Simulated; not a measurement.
Theory: DFT PBE, scalar-relativistic, plane waves, PAW. All cells share a 420 eV cutoff and Γ-centred k meshes spaced at most about 0.3 Å⁻¹ (about 0.25 or finer for metals, 2π included). No spin polarisation.

These are static total energies at zero pressure.

Two forms of Cd₃HgO₄ were relaxed alike.

A.

```cif
data_structure
_symmetry_space_group_name_H-M 'Cmmm'
_symmetry_Int_Tables_number 65
_cell_length_a 7.1311
_cell_length_b 9.1584
_cell_length_c 3.4686
_cell_angle_alpha 90.000
_cell_angle_beta 90.000
_cell_angle_gamma 90.000
_cell_volume 226.53
loop_
_atom_site_label
_atom_site_type_symbol
_atom_site_symmetry_multiplicity
_atom_site_Wyckoff_symbol
_atom_site_fract_x
_atom_site_fract_y
_atom_site_fract_z
_atom_site_occupancy
Cd1 Cd 4 e 0.25000 0.25000 0.00000 1
Cd2 Cd 2 d 0.00000 0.00000 0.50000 1
Hg1 Hg 2 c 0.50000 0.00000 0.50000 1
O1 O 4 g 0.78488 0.00000 0.00000 1
O2 O 4 j 0.50000 0.76488 0.50000 1
```

B.

```cif
data_structure
_symmetry_space_group_name_H-M 'P4/mmm'
_symmetry_Int_Tables_number 123
_cell_length_a 3.3892
_cell_length_b 3.3892
_cell_length_c 9.6896
_cell_angle_alpha 90.000
_cell_angle_beta 90.000
_cell_angle_gamma 90.000
_cell_volume 111.30
loop_
_atom_site_label
_atom_site_type_symbol
_atom_site_symmetry_multiplicity
_atom_site_Wyckoff_symbol
_atom_site_fract_x
_atom_site_fract_y
_atom_site_fract_z
_atom_site_occupancy
Cd1 Cd 2 g 0.00000 0.00000 0.74639 1
Cd2 Cd 1 d 0.50000 0.50000 0.50000 1
Hg1 Hg 1 c 0.50000 0.50000 0.00000 1
O1 O 1 a 0.00000 0.00000 0.00000 1
O2 O 2 h 0.50000 0.50000 0.25634 1
O3 O 1 b 0.00000 0.00000 0.50000 1
```

**Question.** Which arrangement of the elements on these sites is preferred, and by what margin?

**Answer.** They are level within the accuracy (5 meV/atom apart, with A the lower in these runs). The two share one framework of sites and differ in which element sits where. A has Cd and Hg ordered on rock salt sites, space group Cmmm (No. 65), 14.2 Å³/atom and no gap on its mesh; B has Cd and Hg ordered on rock salt sites, space group P4/mmm (No. 123), 13.9 Å³/atom and no gap. Counting O atoms around Cd and Hg (those within 1.25 times the shortest such distance or 1.15 times the sum of covalent radii; a plus sign parts nearer from farther groups; the shortest distance is added where it is long for a bond), A has Cd 6, Hg 2+4 and B has Cd 6, Hg 6 from 2.4 Å. In A, Cd on a site of symmetry 2/m has 2 O at 2.30 Å and 4 O at 2.49 Å; around Hg lie 2 O at 2.15 Å and 4 O at 2.67 Å; O on a site of symmetry 2mm has 4 Cd at 2.30–2.32 Å and 2 Hg at 2.67 Å; 2 more sites not described. In B, Cd on a site of symmetry 4mm has 6 O at 2.39–2.46 Å; Hg has 6 O at 2.40–2.48 Å; O on a site of symmetry 4/mmm is surrounded by 4 Hg at 2.40 Å and 2 Cd at 2.46 Å; 3 more sites not described. Both come from invented guesses.

For metals, differences of a few meV/atom aren't resolved. Spin–orbit coupling, which can matter for Hg, is left out. Cells relaxed within their symmetry can be saddle points.
